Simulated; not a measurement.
All numbers below come from DFT PBE, scalar-relativistic, plane waves, PAW. Settings: cutoff 420 eV, Γ-centred meshes spaced at most about 0.3 Å⁻¹, and about 0.25 Å⁻¹ or finer for metals (2π included), Gaussian smearing. No spin polarisation.

These are static total energies at zero pressure.

Question: Which of these relaxed structures of Pd₂PtS₃ is the lowest in energy?
A.

```
CELL_PARAMETERS angstrom
3.11541 0.00000 0.00000
0.00000 3.11541 0.00000
0.00000 0.00000 9.33613
ATOMIC_POSITIONS crystal
Pd 0.50000 0.50000 0.83492
Pd 0.50000 0.50000 0.16508
Pt 0.50000 0.50000 0.50000
S 0.00000 0.00000 0.00000
S 0.00000 0.00000 0.66492
S 0.00000 0.00000 0.33508
```

B.

```
CELL_PARAMETERS angstrom
4.89058 0.00000 0.00000
-2.44529 4.23537 0.00000
0.00000 0.00000 4.67770
ATOMIC_POSITIONS crystal
Pd 0.33333 0.66667 0.50000
Pd 0.66667 0.33333 0.50000
Pt 0.00000 0.00000 0.50000
S 0.33333 0.66667 0.00000
S 0.66667 0.33333 0.00000
S 0.00000 0.00000 0.00000
```

C.

```
CELL_PARAMETERS angstrom
6.31420 0.00000 0.00000
-3.15710 5.46826 0.00000
0.00000 0.00000 3.26120
ATOMIC_POSITIONS crystal
Pd 0.33333 0.66667 0.50000
Pd 0.66667 0.33333 0.50000
Pt 0.00000 0.00000 0.50000
S 0.00000 0.50000 0.00000
S 0.50000 0.00000 0.00000
S 0.50000 0.50000 0.00000
```

D.

```
CELL_PARAMETERS angstrom
3.38799 1.95606 2.92051
-3.38799 1.95606 2.92051
0.00000 -3.91211 2.92051
ATOMIC_POSITIONS crystal
Pd 0.67112 0.67112 0.67112
Pd 0.32888 0.32888 0.32888
Pt 0.00000 0.00000 0.00000
S 0.00000 0.50000 0.00000
S 0.50000 0.00000 0.00000
S 0.00000 0.00000 0.50000
```

Answer: A. The next of these, B, lies 42 meV/atom higher. Forms: A P4/mmm; B P6/mmm; D R-3m; C P6/mmm. Counting S atoms around Pd and Pt (those within 1.25 times the shortest such distance or 1.15 times the sum of covalent radii; the shortest distance is added where it is long for a bond): A has Pd 8, Pt 8; B has Pd 2, Pt 2; D has Pd 3, Pt 6; C has Pd 6, Pt 12 from 3.6 Å. All come from invented guesses. Even the lowest of the cells shown lies +0.19 eV/atom against the elements.

Spin–orbit coupling, which can matter for Pt, is left out. Cells relaxed within their symmetry can be saddle points. Some structure types and database cells were kept out of the candidates from the start, so a known form may be missing.
